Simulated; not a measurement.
# LiAu (Fm-3m): equation of state

Aim: energy against volume of LiAu in PBE, for its equilibrium volume and stiffness.

Program: an electronic-structure code. These are calculated values, not measurements. Logs are shortened: lines on timing, memory, paths and dates and some standing lists are left out, and cuts for length are marked.

### Step 1. The structure

Symmetry: Fm-3m, No. 225, cubic system. The conventional cell has a = 4.667 Å, b = 4.667 Å, c = 4.667 Å, α = 90.00°, β = 90.00°, γ = 90.00°. Around Li (site symmetry m-3m) lie 6 Au at 2.33 Å. Au (site symmetry m-3m) is surrounded by 6 Li at 2.33 Å.

The cell was built by a generator and needn't be a form met in nature.

### Step 2. Equation of state, PBE

Potentials or basis: all-electron LAPW, scalar-relativistic.

This step only gathers the single runs of the series.

Results:

```yaml
Equilibrium_volume: outside the volumes run
```

Energy against volume, from the lowest point:
```
volume (Å³/atom)  energy (meV/atom)
          11.941             269.36
          12.195             211.74
          12.449             159.90
          12.703             113.29
          12.957              71.40
          13.211              33.77
          13.466               0.00
```

Timing: the PBE equation of state behind this (2 atoms in its input) needed 53 s of wall time on one thread of Arm Neoverse V2. The host was shared, so the time is rough. The program was a development build.
